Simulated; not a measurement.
Below is a relaxed structure of SrNbO3. The cell was found from a structure generator's guess, not taken from experiment.

Level of theory: DFT PBE, scalar-relativistic, plane waves, PAW. Cutoff 420 eV, Γ-centred mesh, Gaussian smearing, collinear spin.

```cif
data_structure
_symmetry_space_group_name_H-M 'P 1'
_symmetry_Int_Tables_number 1
_cell_length_a 4.0621
_cell_length_b 4.0621
_cell_length_c 4.0621
_cell_angle_alpha 90.000
_cell_angle_beta 90.000
_cell_angle_gamma 90.000
_cell_volume 67.03
loop_
_atom_site_label
_atom_site_type_symbol
_atom_site_fract_x
_atom_site_fract_y
_atom_site_fract_z
_atom_site_occupancy
Sr1 Sr 0.00000 0.00000 0.00000 1
Nb1 Nb 0.50000 0.50000 0.50000 1
O1 O 0.00000 0.50000 0.50000 1
O2 O 0.50000 0.00000 0.50000 1
O3 O 0.50000 0.50000 0.00000 1
```

Energies over the elements count from the elements' standard structures at the same level (O₂ as a molecule), with no fitted energy shifts.

**Question.** What space group does it have?

**Answer.** Pm-3m (No. 221), the cubic perovskite type. Conventional cell: a = 4.062 Å. Around Sr lie 12 O at 2.87 Å and 8 Nb at 3.52 Å; around Nb lie 6 O at 2.03 Å and 8 Sr at 3.52 Å; O has 2 Nb at 2.03 Å, 4 Sr at 2.87 Å and 8 O at 2.87 Å.

**Question.** How far does it lie from the elements in energy?

**Answer.** −2.82 eV/atom. It lies below the elements, which doesn't yet make it stable against other compounds or structures.

**Question.** Is it a metal?

**Answer.** Yes, bands cross the Fermi level on the 10×10×10 mesh.

**Question.** Which magnetic moments does it keep?

**Answer.** 0.00 μB per atom net, the space between the atoms included; by site: all under 0.1 μB.

The last run used collinear spin, a 10×10×10 mesh for its 5-atom cell and Gaussian smearing of 0.10 eV. A structure relaxed within its symmetry needn't be a true minimum.

Wall time of the runs with 5 atoms in the input, where recorded: PBE single point, 4.3 s; PBE cell relaxation (2 runs), 20 to 69 s each. They ran on one thread of Intel Xeon at 2.7 GHz. Launch command: `dft run input.yaml --threads 1 --pin off --max-ram 2560MiB --backend cpu --events-out ev --progress --plain --runs-dir out`. Each time covers all that its run computed. The hosts were shared with other jobs. The program was a development build.
